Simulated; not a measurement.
A crystal relaxed with r2SCAN in a PAW code has space group P3m1 (No. 156) and a = 3.322 Å, c = 5.167 Å.

| atom | site | x | y | z |
| --- | --- | --- | --- | --- |
| Al | 1b | 0.3333 | 0.6667 | 0.9990 |
| Sc | 1c | 0.6667 | 0.3333 | 0.4857 |
| Xx | 1b | 0.3333 | 0.6667 | 0.3621 |
| Xx | 1c | 0.6667 | 0.3333 | 0.9032 |

The r2SCAN gap is direct at H: 3.61 eV. The HSE06 gap is indirect, 4.47 eV (H to Γ), below the direct gap of 4.51 eV at H. The lowest empty level at H lies only 34 meV higher, so the place of the conduction bottom isn't settled. The PBE gap is direct at H: 3.21 eV. Meshes: r2SCAN 12×12×6, HSE06 6×6×4, PBE 12×12×6. r2SCAN's ε∞ is 5.4 along all three axes, to this precision.

Question: Which element is Xx?
A. Sb
B. Bi
C. As
D. N

Answer: D. Xx is N: ScAlN2, ordered on the wurtzite lattice (P3m1) with 4 atoms a cell. Al has 4 N at 1.88–1.98 Å; Sc has 4 N at 2.02–2.16 Å; N has 1 Al at 1.88 Å and 3 Sc at 2.02 Å; N has 3 Al at 1.98 Å and 1 Sc at 2.16 Å.

(Calculated; spin-unpolarised; the phase may be known or hypothetical.)

The meshes of the hybrids are coarse, so their gaps aren't converged to the digits shown.

Time and hardware: 7 timed runs behind this (inputs of 4 atoms) took 5.2 s to 1.9 min of wall time each (median 24 s), on 2 threads of Arm Neoverse V2. For example: PBE band structure, 5.2 s; r2SCAN single point, 11 s; r2SCAN relaxation, 24 s; HSE06 single point, 53 s. Each time covers all that its run computed. The hosts were shared, and the program was a development build.
